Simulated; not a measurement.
One element of this relaxed crystal is hidden as X:

```
cell (Å)
  3.198 0.000 0.000
  0.000 3.198 0.000
  0.000 0.000 3.198
  Li 0.0000 0.0000 0.0000
  X 0.5000 0.5000 0.5000
```

All-electron LAPW under LDA, scalar-relativistic and without spin polarisation, finds it within 0.01 GPa of zero pressure, with a formation energy of -0.48 eV/atom from the elements, no gap. The structure needn't be the ground state.

Task: Which element is X?

Result: Hg, which makes the crystal LiHg. Neighbours weren't tried against these numbers.

Of two timed runs behind this (inputs of 2 atoms), the shorter took 3.6 s of wall time and the longer 15 s, on one thread of Arm Neoverse V2. The hosts were shared with other jobs. The program was a development build.
